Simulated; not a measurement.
AlAs (P6_3mc) at 2 levels of theory

One geometry, relaxed with PBE; plane waves with PAW potentials, scalar-relativistic. No spin polarisation. Gaps are the least over mesh and band path; pressure is positive in compression.

```xyz
8
Lattice="4.0457 0.0000 0.0000 -2.0228 3.5037 0.0000 0.0000 0.0000 13.2562" Properties=species:S:1:pos:R:3 pbc="T T T"
Al    0.0000    0.0000    1.2415
Al    0.0000    0.0000    7.8696
Al    0.0000    2.3358    4.5565
Al    2.0228    1.1679   11.1846
As    0.0000    0.0000    5.3904
As    0.0000    0.0000   12.0185
As    0.0000    2.3358    2.0678
As    2.0228    1.1679    8.6959
```

```csv
level,cutoff (eV),k mesh,gap (eV),pressure (GPa)
PBE,420,12×12×2,1.65,0.0
```

**Question.** What comes out on the same cell with PBEsol?

**Answer.**
```tsv
level	cutoff (eV)	k mesh	gap (eV)	pressure (GPa)
PBEsol	420	12×12×2	1.55	-1.9
```

The cell was found from a structure generator's guess, not taken from experiment.

Wall-clock times with 8 atoms in the input, where recorded: PBE cell relaxation, 16 s; PBEsol single point, 64 s; PBE single point, 65 s. They ran on 4 threads of Arm Neoverse V1. The times give a sense of scale, and aren't a controlled comparison. The hosts were shared, and the program was a development build.
